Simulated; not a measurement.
Here are 2 structures of ZnF2, each relaxed with r2SCAN. All cells are spin-unpolarised, without nuclear motion, and some may be hypothetical.

- 1T monolayer: in-plane lattice: a = 3.117 Å, b = 3.117 Å, γ = 120.0°; thickness between the outer nuclei 1.93 Å. Zn is surrounded by 6 F at 2.04 Å; F is surrounded by 3 Zn at 2.04 Å.
- 2H monolayer: the sheet's in-plane cell has a = 2.944 Å, b = 2.944 Å (γ = 120.0°), and its outermost atoms lie 2.34 Å apart along the normal. Zn has 6 F at 2.06 Å; F has 3 Zn at 2.06 Å.

Question: Which is lowest in energy with r2SCAN, and by how much?

Answer: Among these cells the lowest with r2SCAN is 1T monolayer, 225 meV an atom below the next, 2H monolayer. Other structures, not computed here, could lie lower.

Question: Does the order change among the functionals that relaxed these cells?

Answer: Not for the lowest cell. PBEsol, LDA, PBE agree on the lowest cell. PBEsol: 1T monolayer 0, 2H monolayer 202 meV an atom. LDA: 1T monolayer 0, 2H monolayer 205 meV an atom.

Question: What gaps does HSE06 give on these cells?

Answer: 1T monolayer: 7.17 d (Γ); 2H monolayer: 6.11 i (K → Γ) (eV; d direct, i indirect).

Question: What gaps does r2SCAN give on these cells?

Answer: 1T monolayer: 5.41 d (Γ); 2H monolayer: 4.56 i (M–K (0.50) → Γ) (eV; d direct, i indirect).

The meshes of the hybrids are coarse, so their gaps aren't converged to the digits shown.

Time and hardware: 16 timed runs behind this (inputs of 3 atoms) took 3.4 s to 3.2 min of wall time each (median 17 s), on 2 to 4 threads of AMD EPYC 7R13 (Zen 3) or Arm Neoverse N1, plus one NVIDIA H100 GPU for 6 of the runs. The hosts were shared, so the times are rough. The program was a development build.
